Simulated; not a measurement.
NaLiO₂: input and output

input.yaml

```yaml
crystal:
  lattice:
    - [5.982079, 0.0, 0.0]
    - [0.0, 6.045614, 0.0]
    - [-2.924269, 0.0, 5.319222]
  atoms:
    - { symbol: Li, position: [0.25, 0.625, 0.0] }
    - { symbol: Li, position: [0.75, 0.125, 0.5] }
    - { symbol: Li, position: [0.75, 0.375, 0.0] }
    - { symbol: Li, position: [0.25, 0.875, 0.5] }
    - { symbol: Na, position: [0.25, 0.125, 0.0] }
    - { symbol: Na, position: [0.75, 0.625, 0.5] }
    - { symbol: Na, position: [0.75, 0.875, 0.0] }
    - { symbol: Na, position: [0.25, 0.375, 0.5] }
    - { symbol: O, position: [0.0, 0.15, 0.2] }
    - { symbol: O, position: [0.0, 0.65, 0.3] }
    - { symbol: O, position: [0.0, 0.85, 0.8] }
    - { symbol: O, position: [0.0, 0.35, 0.7] }
    - { symbol: O, position: [0.45, 0.1, 0.75] }
    - { symbol: O, position: [0.55, 0.6, 0.75] }
    - { symbol: O, position: [0.55, 0.9, 0.25] }
    - { symbol: O, position: [0.45, 0.4, 0.25] }
  symmetry: { tolerance: 0.0003 }
kpoints:
  mp_grid: { grid: [5, 4, 5], shift: [0, 0, 0] }
magnetization:
  spin_polarized: false
scf:
  occupations: { method: methfessel_paxton, width: 0.0134 }
  lower_state_search: "off"
  max_iter: 200
hamiltonian:
  pseudopotentials: { kind: paw }
  xc: r2scan
basis:
  ecutwfc: 500
  fft_grid_basis: typed
output:
  forces: true
  stress: true
  eigenvalues: true
  bader: true
  populations: true
  elf: true
  write_potential: true
  volumetric_format: npy
  dos:
    e_range: [-12, 8]
    de: 0.05
    projected: { site_lists: { Li: [Li], Na: [Na], O: [O] } }
checkpoint:
  read: saved_state
```

The saved state is an earlier solution for the same cell, perhaps on another mesh. 

Excerpt of what it printed:

```
SCF iter   1: F=—  Δρ=4.87e-3  dr2=1.52e-2  dr2_τ=2.59e-3
SCF iter   2: F=—  S|Δr|=    0.00e0  Δρ=4.02e-3  dr2=1.18e-2  dr2_τ=9.15e-4
SCF iter   3: F=—  S|Δr|=    0.00e0  Δρ=5.99e-4  dr2=4.24e-4  dr2_τ=3.64e-5
SCF iter   4: F=—  S|Δr|=    0.00e0  Δρ=2.11e-4  dr2=6.79e-5  dr2_τ=5.31e-6
SCF iter   5: F=—  S|Δr|=    0.00e0  Δρ=1.18e-4  dr2=2.99e-5  dr2_τ=9.49e-7
SCF iter   6: F=—  S|Δr|=    0.00e0  Δρ=8.97e-5  dr2=1.76e-5  dr2_τ=6.58e-7
SCF iter   7: F=—  S|Δr|=    0.00e0  Δρ=4.01e-5  dr2=1.60e-6  dr2_τ=1.96e-7
SCF iter   8: F=—  S|Δr|=    0.00e0  Δρ=2.46e-5  dr2=1.36e-6  dr2_τ=4.77e-8
SCF iter   9: F=—  S|Δr|=    0.00e0  Δρ=1.98e-5  dr2=7.45e-7  dr2_τ=1.99e-8
SCF iter  10: F=—  S|Δr|=    0.00e0  Δρ=1.22e-5  dr2=3.53e-7  dr2_τ=7.64e-9
SCF iter  11: F=—  S|Δr|=    0.00e0  Δρ=6.93e-6  dr2=1.15e-7  dr2_τ=4.83e-9
SCF iter  12: F=-11311.6187 eV  S|Δr|=    0.00e0  Δρ=1.62e-6  dr2=2.33e-9  dr2_τ=2.53e-10
Free energy (F): -11311.6187 eV
Harris-Foulkes:  -11311.6187 eV  (|F-HF|=3.04e-10)
Internal energy: -11311.6178 eV  (E = F + TS)
E sigma→0 (E₀):  -11311.6184 eV
Entropy (-TS):   -0.0008 eV (-0.052 meV/atom)
Fermi energy:    0.7799 eV
--- Per-component energies (eV) ---
  E_band       = -1451.3853
  E_kinetic    = 1950.9837
  E_local      = -8493.2315  (includes V_loc(G=0)·N_el)
  E_nonlocal   = 718.9100
  E_hartree    = 2980.8000
  E_xc         = -764.0712
  E_vxc        = -1114.6382  (∫ρ·V_xc dr)
  E_paw        = -2428.2358  (= ΣΔE_a)
  E_vpaw       = -556.5052  (= ΣTr[D̂ρ^β])
  E_aug_tail   = 0.0073  (compensation charges beyond the density's cutoff)
  E_vtau       = 81.4881  (kinetic-family band-sum trace: ∫τ·v_τ [+ j·A + Jᵃ·Aᵃ] dr)
  E_ewald      = -5276.4198
  E_core_change = -0.3606  (= ΣΔE_core)
  E_smearing   = -0.0008  (= −TS)
--- Forces (eV/Å), atoms counted from 1 ---
  atom   1  Li     0.0536    -0.0119     0.0020
  atom   2  Li    -0.0536    -0.0119    -0.0020
  atom   3  Li    -0.0536     0.0119    -0.0020
  atom   4  Li     0.0536     0.0119     0.0020
  atom   5  Na     0.0259     0.0269    -0.0404
  atom   6  Na    -0.0259     0.0269     0.0404
  atom   7  Na    -0.0259    -0.0269     0.0404
  atom   8  Na     0.0259    -0.0269    -0.0404
  atom   9  O      0.0568     0.0257     0.1196
  atom  10  O     -0.0568     0.0257    -0.1196
  atom  11  O     -0.0568    -0.0257    -0.1196
  atom  12  O      0.0568    -0.0257     0.1196
  atom  13  O     -0.0610     0.0933     0.0091
  atom  14  O      0.0610     0.0933    -0.0091
  atom  15  O      0.0610    -0.0933    -0.0091
  atom  16  O     -0.0610    -0.0933     0.0091
--- Stress (GPa, compression-positive) ---
       -3.0157       0.0000       2.0011
        0.0000       0.8862       0.0000
        2.0011       0.0000       0.4492
  P = ⅓ Tr σ = -0.5601 GPa (-5.601 kbar)
--- Löwdin populations: 16 sites ---
  site symbol       q [e]
     0     Li      2.2307
     1     Li      2.2307
     2     Li      2.2307
     3     Li      2.2307
     4     Na      8.2427
     5     Na      8.2427
     6     Na      8.2427
     7     Na      8.2427
     8      O      6.7084
     9      O      6.7084
    10      O      6.7084
    11      O      6.7084
    12      O      6.7239
    13      O      6.7239
    14      O      6.7239
    15      O      6.7239
  spilling = 0.0039 (of n_electrons = 96.0000)
--- Bader charges: 16 sites ---
  site symbol  charge [e]  shift [e]
     0     Li      0.9087     0.0007
     1     Li      0.9087     0.0007
     2     Li      0.9087     0.0007
     3     Li      0.9088     0.0007
     4     Na      0.8535     0.0006
     5     Na      0.8534     0.0006
     6     Na      0.8534     0.0006
     7     Na      0.8534     0.0006
     8      O     -0.8709     0.0001
     9      O     -0.8710     0.0001
    10      O     -0.8709     0.0001
    11      O     -0.8709     0.0001
    12      O     -0.8913     0.0001
    13      O     -0.8913     0.0001
    14      O     -0.8912     0.0001
    15      O     -0.8912     0.0001
```

Total energies depend on the potentials used, so only differences within one code and one set of settings carry meaning.

Origin: a known structure type with other elements, at an estimated volume, so it need not be a known compound. Caveats: many states at the Fermi level without spin polarisation, so a magnetic state may lie lower.

The run behind this (16 atoms in its input) took 2.8 min on one thread (processor not recorded). The program was a development build.
